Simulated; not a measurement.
**Ge started on a N site in zincblende BN, 64 atoms, charge +1**

All numbers come from an electronic-structure code (PAW, plane waves, no spin–orbit coupling) at the single k point (¼, ¼, ¼) without its symmetry partners. The atoms were relaxed with PBEsol in a fixed cell; other functionals are single points on those atoms unless said otherwise. The valence top and gap of the host come from its small cell on a dense mesh, with the band extrema sought between the mesh points, lined up by the mean potential, PBEsol gap 4.30 eV, HSE06 gap 5.80 eV. The charge correction uses an assumed dielectric constant of 7.1.

Relaxed structure:

```
CELL_PARAMETERS angstrom
7.21159 0.00000 0.00000
0.00000 7.21159 0.00000
0.00000 0.00000 7.21159
ATOMIC_POSITIONS crystal
B 0.99979 0.99993 0.00051
B 0.00356 0.00280 0.49942
B 0.00361 0.49884 0.00339
B 0.00471 0.49788 0.49807
B 0.49900 0.00277 0.00329
B 0.49720 0.00005 0.50256
B 0.49705 0.50220 0.00071
B 0.47673 0.47495 0.47570
B 0.24996 0.24942 0.99964
B 0.24593 0.24505 0.49866
B 0.24560 0.75024 0.00416
B 0.24801 0.74967 0.49923
B 0.75276 0.24749 0.00156
B 0.74809 0.24716 0.49762
B 0.74825 0.75131 0.00191
B 0.78598 0.76786 0.48093
B 0.24997 0.99910 0.24998
B 0.24572 0.00348 0.75089
B 0.24591 0.49814 0.24553
B 0.24805 0.49880 0.75020
B 0.75261 0.00078 0.24826
B 0.74836 0.00119 0.75165
B 0.74833 0.49727 0.24775
B 0.78582 0.47968 0.76980
B 0.99990 0.24855 0.24915
B 0.00388 0.24556 0.75053
B 0.00397 0.74979 0.24599
B 0.00445 0.75092 0.75118
B 0.49896 0.24572 0.24623
B 0.49692 0.24841 0.74677
B 0.49699 0.74644 0.24898
B 0.47761 0.77265 0.77423
N 0.12470 0.12455 0.12505
N 0.12331 0.12473 0.62472
N 0.12332 0.62425 0.12505
N 0.12576 0.62460 0.62511
N 0.62418 0.12454 0.12493
N 0.62463 0.12452 0.62502
N 0.62464 0.62454 0.12512
N 0.37470 0.37370 0.12315
N 0.36584 0.36622 0.62278
N 0.37456 0.87531 0.12699
N 0.36571 0.88301 0.62728
N 0.87492 0.37427 0.12431
N 0.88155 0.37029 0.62359
N 0.87497 0.87473 0.12569
N 0.88187 0.87933 0.62631
N 0.37471 0.12264 0.37425
N 0.37460 0.12648 0.87579
N 0.36589 0.62227 0.36678
N 0.36538 0.62680 0.88399
N 0.87492 0.12389 0.37481
N 0.87490 0.12523 0.87519
N 0.88249 0.62321 0.36994
N 0.88132 0.62592 0.87947
N 0.12437 0.37246 0.37302
N 0.12476 0.37394 0.87563
N 0.12489 0.87516 0.37441
N 0.12407 0.87660 0.87714
N 0.62328 0.36577 0.36628
N 0.62387 0.37971 0.86981
N 0.62395 0.86969 0.37974
N 0.62363 0.88317 0.88380
Ge 0.61254 0.62511 0.62397
```

Chemical potentials μ are those of reference phases of the elements at zero temperature by the same functional (the usual solids, diamond for C, grey Sn, and the molecules H2, N2, O2, F2, Cl2, Br2 and S8).

| functional | E(defect) − E(host) − Σ nμ + q·E_VBM (eV) | monopole (eV) | alignment (eV) | formation energy at E_F = VBM (eV) | moment (μB) | wall time, shared host |
| --- | --- | --- | --- | --- | --- | --- |
| PBEsol | 10.81 | 0.40 | 0.11 | 11.32 | 0 (no spin) | 4.3 s on NVIDIA GB200 (relaxation) |

Estimate the formation energy and moment that HSE06 gives on these atoms.

11.25 eV at E_F = VBM (10.73 eV before the monopole term 0.40 eV and the alignment 0.12 eV), moment 0 (no spin).

How does the monopole term follow by hand for this cubic cell?

q²·α·e²/(4πε₀)/(2εL) with the Madelung constant α = 2.837 and e²/4πε₀ = 14.40 eV·Å: 1 × 2.837 × 14.40 / (2 × 7.1 × 7.212) = 0.40 eV.

HSE06 one-electron levels near the gap (the ten most localised at most), from the host's valence top, not corrected for the charge's images:

| level (eV) | spin | filling | atoms sharing it | element of the atom with most weight |
| --- | --- | --- | --- | --- |
| 1.44 | both | 2.00 | 7.7 | Ge |
| 1.84 | both | 2.00 | 9.7 | Ge |
| 3.31 | both | 0.00 | 8.8 | Ge |

All elements are taken at their own reference at once; growth conditions shift these energies, within the limits that competing phases set.

One k point and a cell of this size can leave errors of several tenths of an eV in such numbers.
